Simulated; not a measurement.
**Strain and the gap of Rb3Sb (BiF3 type)**

Rb3Sb (BiF3 type), relaxed with r2SCAN in a plane-wave code. It is cubic, Fm-3m (No. 225); a = 8.836 Å in the conventional setting, 43.12 Å³ an atom. Rb is surrounded by 4 Rb at 3.83 Å and 4 Sb at 3.83 Å; Rb is surrounded by 8 Rb at 3.83 Å and 6 Sb at 4.42 Å; Sb is surrounded by 14 Rb at 3.83–4.42 Å.

The axes x, y and z are those of this cell:
```
Rb Sb
1.0
     0.00000    4.41816    4.41816
     4.41816    0.00000    4.41816
     4.41816    4.41816    0.00000
Rb Sb
3 1
Direct
  0.25000 0.25000 0.25000
  0.75000 0.75000 0.75000
  0.50000 0.50000 0.50000
  0.00000 0.00000 0.00000
```

Unstrained: PBE gives an indirect gap of 0.533 eV, from X to Γ; the least direct gap is 0.699 eV at Γ. r2SCAN gives an indirect gap of 1.049 eV, from X to Γ; the least direct gap is 1.212 eV at Γ. The HSE06 gap is indirect, 1.108 eV (X to Γ), below the direct gap of 1.258 eV at Γ. Meshes: PBE 6×6×6, r2SCAN 6×6×6, HSE06 4×4×4. Strains are changes of length per length, and xy shears are angles. After each strain the atoms were relaxed again with r2SCAN within the symmetry that the strain leaves, so tilts or polar shifts that break it weren't tested; points keep the names that they have in the unstrained zone. No spin polarisation and no zero-point or thermal motion; the cell was built from a prototype and may be hypothetical.

Changes of the least gap in eV (an overlap counts as a negative gap):
```tsv
strain	volume change (%)	space group	PBE	r2SCAN	HSE06	energy rise, r2SCAN (meV/atom)
uniaxial -3.0 % along x	-3.0	I4/mmm	+0.065	+0.075	+0.085	2.3
xy shear, engineering strain (angle) +2.5 %	0.0	Immm	-0.027	-0.029	-0.028	1.1
epitaxial +2.0 % in the plane normal to [111], free normal strain -0.46 %	+3.6	R-3m	-0.111	-0.127	-0.133	3.1
isotropic -0.5 % on every length	-1.5	Fm-3m	+0.041	+0.048	+0.051	0.5
```

Uniaxial -3.0 % along x, other directions held. HSE06: the gap goes from 1.108 to 1.193 eV (+0.085 eV). Stress change with r2SCAN, compression positive: xx +0.52, yy +0.38, zz +0.38 GPa.

Xy shear, engineering strain (angle) +2.5 %. HSE06: the gap goes from 1.108 to 1.080 eV (-0.028 eV); the X points, equivalent before, split by 26 meV, and the valence top lies at those like (-1/2, -1/2, 0). Stress change with r2SCAN, compression positive: xx +0.01, yy +0.01, zz +0.01, xy -0.32 GPa.

Epitaxial +2.0 % in the plane normal to [111], free normal strain -0.46 %. HSE06: the gap goes from 1.108 to 0.975 eV (-0.133 eV). Stress change with r2SCAN, compression positive: xx -0.41, yy -0.41, zz -0.41, xy +0.20, xz +0.20, yz +0.20 GPa.

Isotropic -0.5 % on every length. HSE06: the gap goes from 1.108 to 1.159 eV (+0.051 eV). Stress change with r2SCAN, compression positive: xx +0.20, yy +0.20, zz +0.20 GPa. For HSE06, dE_g/d ln V = -3.4 eV over this step.

No spin-orbit coupling is included; it can move band edges with weight on the heavy atoms by tenths of an eV.

The meshes of the hybrids are coarse, so their gaps aren't converged to the digits shown.

Wall times with 4 atoms in the input: PBE single point (5 runs), 4.6 to 13 s each; r2SCAN single point (5 runs), 11 to 26 s each; HSE06 single point (5 runs), 3.1 to 7.3 min each. They ran on 2 threads of Arm Neoverse N1. Launch command: `dft run input.yaml --threads 2 --pin off --max-ram 2211MiB --backend cpu --events-out ev --progress --plain --runs-dir out`. The times give a sense of scale, and aren't a controlled comparison. The hosts were shared, and the program was a development build.
